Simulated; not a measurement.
# Charge transition levels of Hf started on a Ba site in cubic perovskite BaZrO3

Supercell of 40 atoms (a = 8.362 Å, b = 8.362 Å, c = 8.362 Å, α = 90.00°, β = 90.00°, γ = 90.00°), the single k point (¼, ¼, ¼) without its symmetry partners, the program with PAW and plane waves, without spin–orbit coupling. Each charge state was relaxed with PBEsol; other functionals are single points on PBEsol atoms; where several starts ran, each row takes the lowest. The valence top and gap of the host come from its small cell on a dense mesh, with the band extrema sought between the mesh points, lined up by the mean potential. Energies hold the monopole and alignment terms (assumed dielectric constant 40) and put the Fermi level at the host's valence top.

PBEsol (host gap 3.17 eV):

```tsv
charge	energy less that of q = +2 (eV)	moment (μB)	nearest atoms to the placed atom or the middle of the vacant sites (Å)
+2	0.000	0 (no spin)	O 2.02, O 2.16, O 2.17, O 2.18, O 2.22, O 2.23
+1*	3.153	1.0	O 2.05, O 2.05, O 2.06, O 2.06, Zr 3.21, Zr 3.21
0*	6.702	0.0	O 2.08, O 2.14, O 2.14, O 2.17, O 2.17, Zr 2.76
−1*	10.405	1.0	O 2.08, O 2.19, O 2.19, O 2.19, O 2.20, Zr 2.78
```

(1) Where do the PBEsol transition levels lie? A level (q/q′) is [E(q′) − E(q)]/(q − q′).

HSE06 (host gap 4.74 eV):

| charge | energy less that of q = +2 (eV) | moment (μB) | nearest atoms to the placed atom or the middle of the vacant sites (Å) |
| --- | --- | --- | --- |
| +2 | 0.000 | 0 (no spin) | O 2.02, O 2.16, O 2.17, O 2.18, O 2.22, O 2.23 |
| +1 | 4.055 | 1.0 | O 2.05, O 2.05, O 2.06, O 2.06, Zr 3.21, Zr 3.21 |

(2) Where do the HSE06 transition levels lie? A level (q/q′) is [E(q′) − E(q)]/(q − q′).

(3) By HSE06 the formation energies against the elements at the valence top are -4.45 eV (q = +2), -0.40 eV (q = +1). Which of these states is stable with the Fermi level 2.37 eV above the valence top?

* the charge sits partly or wholly in a band of the host, so this cell can't place a level with this state, and a match or miss with it says little.

A level within a few tenths of an eV of an edge may be shallow, or near the edge only because that functional's gap is too small. A cell of this size at one k point can't place a shallow carrier.

Semilocal functionals tend to spread a hole or an electron that a hybrid traps, and a hybrid on PBEsol atoms lacks the distortion that traps it.

The alignment term reaches 0.42 eV here, and the levels are uncertain by a good part of that.

The ideal cubic host may itself distort around the defect, which enters these energies.

By PBEsol the host's top filled band at this k point lies 0.17 eV below the valence top and its lowest empty band 0.67 eV above the conduction edge. A charge in those bands shifts the levels by as much, and the point-charge term doesn't apply to it.

A level outside the gap means that one of its two charge states isn't stable for a Fermi level in the gap, in this cell.

## Answers

(1) Among the charges computed, from the valence top: (+2/+1) at 3.15 eV (with a starred state); (+1/0) at 3.55 eV (with a starred state), above the gap; (0/−1) at 3.70 eV (with a starred state), above the gap.

(2) Among the charges computed, from the valence top: (+2/+1) at 4.06 eV.

(3) E(q) + q·E_F gives 0.29 eV (q = +2), 1.97 eV (q = +1), so q = +2 (charges beyond the list could lie lower).

In HSE06 the +2 state is the lower of the two computed over most of the gap, with (+2/+1) high in the gap at 4.06 eV. This is the donor behaviour expected when Hf replaces Ba: Hf⁴⁺ has given up its valence d and s electrons and carries two more positive charges than Ba²⁺. The short Hf–O distances, from 2.02 Å in this state, fit a small, highly charged cation that pulls oxygen in or moves off the centre of the roomy Ba site.

The extra electron of the +1 state probably enters a d orbital of Hf, perhaps mixed with Zr d states, but the total moment can't tell these apart. The oxygen distances also change between the two charge states, so the level includes a sizeable structural response and shouldn't be read as an optical transition energy. Whether Hf would occupy this site at all remains open without a comparison with the Zr site, where it is isovalent and close in size.

Wall-clock times: PBEsol single point (7 runs), 1.1 to 9.9 s each on 2 to 8 threads, plus one NVIDIA GB300 GPU for 2 of the runs; PBEsol relaxation (4 runs, 40 atoms), 16 s to 2.8 min each on 7 to 8 threads, plus one NVIDIA GB200 GPU for 2 of the runs; HSE06 single point (9 runs), 3.9 s to 14 min each on 2 to 8 threads, plus one NVIDIA GB200 or GB300 GPU for 3 of the runs. They ran on 2 to 8 threads of Arm Neoverse V2 (where recorded), plus one NVIDIA GB200 or GB300 GPU for 7 of the runs. Each time covers all that its run computed. Some machines were shared with other jobs. The program was a development build.
